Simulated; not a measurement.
Method: DFT PBE, scalar-relativistic, plane waves, PAW. All cells share a 420 eV cutoff and Γ-centred k meshes spaced about 0.3 Å⁻¹ or finer (0.25 for metals, 2π included). No spin polarisation.

Temperature and zero-point effects are left out.

Two forms of TiGe4W were relaxed alike.

A. Space group F222 (No. 22), orthorhombic, a = 4.939 Å, b = 8.731 Å, c = 8.802 Å. Ti is surrounded by 4 Ge at 2.63 Å, 4 Ge at 2.82 Å, 2 Ge at 2.99 Å and 4 W at 3.34 Å; around Ge on its first site lie 3 Ge at 2.60–2.74 Å, 2 W at 2.65 Å, 3 Ti at 2.82–2.99 Å, 2 Ge at 2.95 Å and 4 Ge at 3.30–3.37 Å; Ge on its second site is surrounded by 2 Ge at 2.60 Å, 2 Ti at 2.63 Å, 3 Ge at 2.85–2.90 Å, 3 W at 2.85–2.94 Å and 4 Ge at 3.30–3.37 Å; W is surrounded by 4 Ge at 2.65 Å, 6 Ge at 2.85–2.94 Å and 4 Ti at 3.34 Å.

B. Space group P4/nmm (No. 129), tetragonal, a = 3.346 Å, c = 16.962 Å. Around Ti lie 10 Ge at 2.73–2.94 Å and 4 Ti at 3.35 Å; Ge on its first site is surrounded by 5 Ti at 2.77–2.94 Å, 5 Ge at 2.80–2.82 Å and 4 Ge at 3.35 Å; Ge on its second site has 4 Ti at 2.73 Å, 5 Ge at 2.78–2.82 Å, 1 W at 2.86 Å and 4 Ge at 3.35 Å; Ge on its third site is surrounded by 5 Ge at 2.72–2.78 Å, 4 W at 2.75 Å, 1 Ti at 2.82 Å and 4 Ge at 3.35 Å; W is surrounded by 10 Ge at 2.71–2.86 Å and 4 W at 3.35 Å; 1 more site not described.

Question: Which would you expect to be lower, and how large is the difference?

Answer: A is lower, by 14 meV/atom. A has space group F222 (No. 22), 15.8 Å³/atom and no gap on its mesh; B has space group P4/nmm (No. 129), 15.8 Å³/atom and no gap. A holds Ge–Ge nets (shortest 2.60 Å); in B the shortest Ge–Ge distance is 2.72 Å, near bonding range too. Both come from trial cells of a structure search.

The k mesh leaves some 4 meV/atom of noise in the energy of each metallic cell. Spin–orbit coupling, which can matter for W, is left out. Trial moments fell under 0.15 μB along the way in F222 and P4/nmm; another start might hold them. With atoms moved at random, A and B came back.

Wall-clock times, where recorded: PBE single point (2 runs, 6 to 12 atoms), 17 to 23 s each on one thread; PBE cell relaxation (2 runs, 6 to 12 atoms), 2.1 to 2.2 min each on one thread; PBE phonon run, 21 min on 3 threads. They ran on Intel Xeon 6975P-C (Granite Rapids). Launch command of the longest: `dft run input.yaml --threads 3 --pin off --max-ram 7680MiB --backend cpu --events-out ev --progress --plain --runs-dir out`. This isn't a like-for-like benchmark. The hosts were shared, so the times are rough. The program was a development build.
